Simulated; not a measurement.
## Relaxing Ca₂Ga

Level of theory: DFT PBE, scalar-relativistic, plane waves, PAW. Cutoff 420 eV, Γ-centred k mesh, Gaussian smearing, no spin polarisation in the final step.

The start puts Ca₂Ga on the cuprite structure type (Pn-3m, No. 224), with Ga in place of O, Ca in place of Cu, at a guessed volume.

```
CELL_PARAMETERS angstrom
5.50900 0.00000 0.00000
0.00000 5.50900 0.00000
0.00000 0.00000 5.50900
ATOMIC_POSITIONS crystal
Ca 0.25000 0.25000 0.25000
Ca 0.25000 0.75000 0.75000
Ca 0.75000 0.75000 0.25000
Ca 0.75000 0.25000 0.75000
Ga 0.00000 0.00000 0.00000
Ga 0.50000 0.50000 0.50000
```

Steps on the 4×4×4 mesh (6 atoms). 8 of 8 steps are shown, and the free energy counts from the last. Trial steps that were taken back and renewals of the plane-wave basis can be among the rows.

```csv
step,ΔF (meV/atom),V (Å³/atom),P (GPa)
1,740.0,27.87,19.92
2,341.4,32.14,10.81
3,118.2,36.84,4.94
4,30.4,41.98,0.78
5,27.7,43.12,0.01
6,6.0,43.12,0.97
7,0.1,44.60,0.35
8,0.0,44.60,0.35
```

A final relaxation ran on a 6×6×6 mesh. The relaxed crystal, Pn-3m (No. 224):

```cif
data_structure
_symmetry_space_group_name_H-M 'Pn-3m:1'
_symmetry_Int_Tables_number 224
_cell_length_a 6.4834
_cell_length_b 6.4834
_cell_length_c 6.4834
_cell_angle_alpha 90.000
_cell_angle_beta 90.000
_cell_angle_gamma 90.000
_cell_volume 272.52
loop_
_atom_site_label
_atom_site_type_symbol
_atom_site_symmetry_multiplicity
_atom_site_Wyckoff_symbol
_atom_site_fract_x
_atom_site_fract_y
_atom_site_fract_z
_atom_site_occupancy
Ca1 Ca 4 b 0.25000 0.25000 0.25000 1
Ga1 Ga 2 a 0.00000 0.00000 0.00000 1
```

```
Volume per atom          : 45.42 Å³
Density                  : 1.83 g/cm³
Energy over the elements : 0.30 eV/atom
Gap on the 6×6×6 mesh    : 0 eV (a metal)
```

Energies over the elements count from the elements' standard structures at the same level, with no empirical corrections.

The final run used a 6×6×6 mesh on its 6-atom cell and 0.10 eV smearing. The k mesh leaves about 4 meV/atom of noise in metals.

A later test with randomly moved atoms lowered the energy by 580 meV/atom on a coarse mesh, so it isn't stable against such moves and is likely a saddle point held by symmetry.

Cost: 6 runs of about 22 core-minutes in all, on Intel Xeon (Skylake/Cascade Lake) (shared hosts).